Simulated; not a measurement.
Zr3SnO8 on the sites of tetragonal HfO2 (relaxed group Pmm2) was relaxed with 3 functionals in a PAW code, cell and atoms free, the symmetry of the start kept (meshes: PBE 6×4×6, r2SCAN 6×4×4, PBEsol 6×4×4). The cell comes from a prototype generator: it can be a known phase or a hypothetical one. Spin polarisation is off.

The PBEsol result:
```
CELL_PARAMETERS angstrom
3.56150 0.00000 0.00000
0.00000 7.20884 0.00000
0.00000 0.00000 5.25312
ATOMIC_POSITIONS crystal
Zr 0.50000 0.00000 0.50644
Zr 0.00000 0.75264 0.00092
O 0.50000 0.74813 0.30811
O 0.00000 0.00000 0.20272
O 0.00000 0.00000 0.70104
O 0.50000 0.75598 0.80803
Sn 0.50000 0.50000 0.49014
Zr 0.00000 0.24736 0.00092
O 0.50000 0.25187 0.30811
O 0.00000 0.50000 0.17975
O 0.00000 0.50000 0.68578
O 0.50000 0.24402 0.80803
```

Space group Pmm2 (No. 25), orthorhombic; conventional cell a = 3.562 Å, b = 7.209 Å, c = 5.253 Å, 11.24 Å³ an atom. Around Zr lie 8 O at 2.05–2.39 Å; around Zr lie 8 O at 2.05–2.46 Å; around O lie 1 Sn at 2.03 Å and 3 Zr at 2.09–2.40 Å; around O lie 4 Zr at 2.07–2.39 Å; around O lie 4 Zr at 2.05–2.38 Å; around O lie 3 Zr at 2.05–2.37 Å and 1 Sn at 2.49 Å; around Sn lie 8 O at 2.03–2.49 Å; around O lie 2 Zr at 2.05 Å and 2 Sn at 2.41 Å (further sites aren't listed).

Question: Order the functionals by the relaxed volume, smallest first.
A. r2SCAN
B. PBE
C. PBEsol

Answer: C (11.24 Å³/atom), A (11.39 Å³/atom), B (11.70 Å³/atom).

Question: How does the cell change with r2SCAN?

Answer: a = 3.576 Å, b = 7.219 Å, c = 5.293 Å; the volume differs by +1.3 % from PBEsol's. Around Zr lie 8 O at 2.06–2.41 Å; around Zr lie 8 O at 2.04–2.49 Å; around O lie 1 Sn at 2.02 Å and 3 Zr at 2.10–2.43 Å (further sites aren't listed).

Question: How does the cell change with PBE?

Answer: a = 3.595 Å, b = 7.286 Å, c = 5.361 Å; the volume differs by +4.1 % from PBEsol's. Around Zr lie 8 O at 2.06–2.45 Å; around Zr lie 8 O at 2.06–2.52 Å; around O lie 1 Sn at 2.04 Å and 3 Zr at 2.10–2.46 Å (further sites aren't listed).

Question: Held at the r2SCAN cell, what mean stress does PBE find, and does its sign point to its own minimum?

Answer: Yes. PBE +4.95 GPa, and its relaxed volume is +2.8 % from r2SCAN's. Compression counts positive, so a positive stress asks for a larger cell.

Wall times with 12 atoms in the input: PBE band structure, 8.4 s; PBE relaxation, 69 s; PBEsol relaxation, 74 s; r2SCAN relaxation, 82 s. They ran on one NVIDIA H100 GPU, with 2 threads of AMD EPYC 7R13 (Zen 3). Each time covers all that its run computed. The hosts were shared with other jobs. The program was a development build.
